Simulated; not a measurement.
# Forms of Zn3CdTe4: one energy to predict

Theory: DFT PBE, scalar-relativistic, plane waves, PAW. All cells share a 420 eV cutoff and Γ-centred k meshes spaced at most about 0.3 Å⁻¹ (about 0.25 or finer for metals, 2π included). No spin polarisation.

These are static total energies at zero pressure. Rows are sorted by volume; energies count from the lowest form computed. Coordination counts Te atoms around Cd and Zn (those within 1.25 times the shortest such distance or 1.15 times the sum of covalent radii, 1.27 where that leaves under three).

```csv
row,form,source,atoms,coordination,V (Å³/atom),gap on mesh (eV),ΔE (meV/atom)
1,Cmmm,invented,8,"Zn 6, Cd 6",25.2,0,273
2,P4/mmm,invented,8,"Zn 6, Cd 6",25.3,0,278
3,Pmm2,invented,8,"Zn 4, Cd 4",31.1,0.87,0
4,P-43m,invented,8,"Zn 4, Cd 4",31.1,0.89,3
5,P-4m2,invented,8,"Zn 4, Cd 4",31.1,0.88,1
6,P3m1,invented,8,"Zn 4, Cd 4",31.1,0.77,?
```

The cell of row 6:

```yaml
crystal:
  lattice:
    - [4.43188, 0.00000, 0.00000]
    - [-2.21594, 3.83812, 0.00000]
    - [0.00000, 0.00000, 14.64923]
  atoms:
    - { symbol: Zn, position: [0.33333, 0.66667, 0.50017] }
    - { symbol: Zn, position: [0.66667, 0.33333, 0.25721] }
    - { symbol: Zn, position: [0.66667, 0.33333, 0.74247] }
    - { symbol: Cd, position: [0.33333, 0.66667, 0.00345] }
    - { symbol: Te, position: [0.33333, 0.66667, 0.19781] }
    - { symbol: Te, position: [0.33333, 0.66667, 0.68336] }
    - { symbol: Te, position: [0.66667, 0.33333, 0.44045] }
    - { symbol: Te, position: [0.66667, 0.33333, 0.92507] }
```

Task: How far above the lowest form does the open row lie?

Result: 13 meV/atom, which puts it above row 4 and below row 1. Counting Te atoms around Cd and Zn, row 6 and the lowest form (row 3) both have Zn 4, Cd 4. Checks: no imaginary mode on a 2×2×1 q mesh.

An observed structure of this formula, if there is one, may be missing.

These runs have no spin–orbit coupling, which can matter for Te. Kohn–Sham gaps at this level usually fall short of measured ones. The missing spin–orbit coupling can work the other way here. Cells relaxed within their symmetry can be saddle points. Some candidate types were left out of the draw beforehand, so a known form may be missing.

The open row is a wurtzite-type stacking with cations ordered in layers along the c axis, and its small penalty of 13 meV/atom fits a structure that keeps the tetrahedral bonding of the lowest form. Tellurides of low ionicity usually prefer zinc-blende stacking, which probably accounts for part of the cost. Another part may be strain, since the Cd layer and the smaller Zn layers must share one in-plane lattice constant. The energies don't separate the two.

The large step is to the six-coordinate forms, at 273 and 278 meV/atom. Their denser packing gives up the directional sp³ bonds that hold the tetrahedral network together and open its gap; compression should favour them.

Rows 3 to 5 lie within 3 meV/atom of each other, too close for a firm ranking. This suggests only a weak preference among these cation arrangements, in keeping with the disordered zinc-blende alloy known for this system. Whether any ordered form is stable against separation into ZnTe and CdTe remains open.
